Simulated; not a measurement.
Trial structure of ZrSe2, not yet relaxed:

Only a and b repeat, and vacuum parts the sheet from its images along c.

```
CELL_PARAMETERS angstrom
3.79800 0.00000 0.00000
-1.89900 3.28916 0.00000
0.00000 0.00000 18.00000
ATOMIC_POSITIONS crystal
Zr 0.00000 0.00000 0.50000
Se 0.66667 0.33333 0.58600
Se 0.33333 0.66667 0.41400
```

Level of theory: DFT PBE, scalar-relativistic, plane waves, PAW. Plane waves to 420 eV, a k mesh through Γ of 6×6×1 on the computed 3-atom cell and Gaussian smearing (0.10 eV); no spin polarisation.

Energies over the elements count from the elements' standard structures at the same level, with no fitted energy shifts.

Question: What does a single point on this coarse mesh give?

Answer: The largest force is 0.33 eV/Å, and the energy is −1.35 eV/atom against the elements. The shortest distance is 2.68 Å.

Question: Is it a good guess?

Answer: A good one: relaxing gains under 0.03 eV/atom in 9 ionic steps and ends at −1.356 eV/atom on the finer mesh. The symmetry stays p-3m1 (No. 72). The area per atom stays near 4.2 Å². The shortest distance goes from 2.68 Å (Zr–Se) to 2.70 Å (Zr–Se). In-plane cell: a = 3.799 Å, b = 3.799 Å, γ = 120.0°, thickness 3.16 Å between the outermost nuclei. Zr at height 1.58 Å has 6 Se at 2.70 Å; Se at height 3.16 Å has 3 Zr at 2.70 Å.

The last run used a 12×12×1 mesh for its 3-atom cell and Gaussian smearing of 0.02 eV. The reference form of Se is held partly by dispersion forces, which this level lacks. The relaxation can't lower the symmetry of the start, and the grade says only how near the guess is to its own end. A structure relaxed within its symmetry needn't be a true minimum.

Wall-clock times with 3 atoms in the input, where recorded: PBE single point, 4.5 s; PBE cell relaxation (2 runs), 24 to 69 s each. They ran on one thread of Arm Neoverse V2. Launch command: `dft run input.yaml --threads 1 --pin off --max-ram 2048MiB --backend cpu --events-out ev --progress --plain --runs-dir out`. The times give a sense of scale, and aren't a controlled comparison. The hosts were shared, and the program was a development build.
